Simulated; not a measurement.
A crystal relaxed with r2SCAN has space group P4/mmm (No. 123) and a = 4.533 Å, c = 6.414 Å.

```csv
atom,site,x,y,z
Xx,1a,0.0000,0.0000,0.0000
Sr,1b,0.0000,0.0000,0.5000
Te,1d,0.5000,0.5000,0.5000
Sr,1c,0.5000,0.5000,0.0000
```

With r2SCAN the gap is 2.38 eV and direct, at Γ. HSE06 gives a direct gap of 2.77 eV at Γ. Meshes: r2SCAN 6×6×4, HSE06 4×4×4. r2SCAN's ε∞ is 4.9 along x and y, 4.8 along z.

Problem. Which element is Xx?
A. O
B. Se
C. S

Solution. C. Xx is S: Sr2TeS as one 4-atom ordering (P4/mmm) on the rocksalt lattice. S is surrounded by 6 Sr at 3.21 Å; Sr is surrounded by 4 Te at 3.21 Å and 2 S at 3.21 Å; Te is surrounded by 6 Sr at 3.21 Å; Sr is surrounded by 4 S at 3.21 Å and 2 Te at 3.21 Å.

Spin-unpolarised throughout. Whether this structure exists isn't addressed.

No spin-orbit coupling is included; it can move band edges with weight on the heavy atoms by tenths of an eV.

The meshes of the hybrids are coarse, so their gaps aren't converged to the digits shown.

Cost: 7 timed runs behind this (inputs of 4 atoms) took 14 s to 5.4 min of wall time each (median 52 s), on 2 threads of Arm Neoverse N1. Among them: r2SCAN single point, 22 s; HSE06 single point, 3.4 min. This isn't a like-for-like benchmark. The hosts were shared, so the times are rough. The program was a development build.
